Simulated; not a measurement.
Theory: DFT PBE, scalar-relativistic, plane waves, PAW, and for the lanthanide a 4f-in-core norm-conserving potential. Settings: cutoff 690 eV, Γ-centred meshes spaced at most about 0.3 Å⁻¹, and about 0.25 Å⁻¹ or finer for metals (2π included), Gaussian smearing. No spin polarisation.

Temperature and zero-point effects are left out.

Question: Order these relaxed structures of TbN by energy, lowest first, with the energy over the lowest of them.
A.

```cif
data_structure
_symmetry_space_group_name_H-M 'Pm-3m'
_symmetry_Int_Tables_number 221
_cell_length_a 3.0121
_cell_length_b 3.0121
_cell_length_c 3.0121
_cell_angle_alpha 90.000
_cell_angle_beta 90.000
_cell_angle_gamma 90.000
_cell_volume 27.33
loop_
_atom_site_label
_atom_site_type_symbol
_atom_site_symmetry_multiplicity
_atom_site_Wyckoff_symbol
_atom_site_fract_x
_atom_site_fract_y
_atom_site_fract_z
_atom_site_occupancy
Tb1 Tb 1 a 0.00000 0.00000 0.00000 1
N1 N 1 b 0.50000 0.50000 0.50000 1
```

B.

```cif
data_structure
_symmetry_space_group_name_H-M 'Fm-3m'
_symmetry_Int_Tables_number 225
_cell_length_a 4.9361
_cell_length_b 4.9361
_cell_length_c 4.9361
_cell_angle_alpha 90.000
_cell_angle_beta 90.000
_cell_angle_gamma 90.000
_cell_volume 120.27
loop_
_atom_site_label
_atom_site_type_symbol
_atom_site_symmetry_multiplicity
_atom_site_Wyckoff_symbol
_atom_site_fract_x
_atom_site_fract_y
_atom_site_fract_z
_atom_site_occupancy
Tb1 Tb 4 a 0.00000 0.00000 0.00000 1
N1 N 4 b 0.50000 0.00000 0.00000 1
```

Answer: B (0 meV/atom), A (912 meV/atom). Forms: B rock salt type, Fm-3m; A caesium chloride type, Pm-3m. Counting N atoms around Tb (those within 1.25 times the shortest such distance or 1.15 times the sum of covalent radii, 1.27 where that leaves under three): B has Tb 6; A has Tb 8. Origin: A, invented; B, reached from a Materials Project cell, among other starts.

Cells relaxed within their symmetry can be saddle points. Some candidate types were left out of the draw beforehand, so a known form may be missing.

The lanthanide is trivalent by construction, without f bands, f moments or other valences.
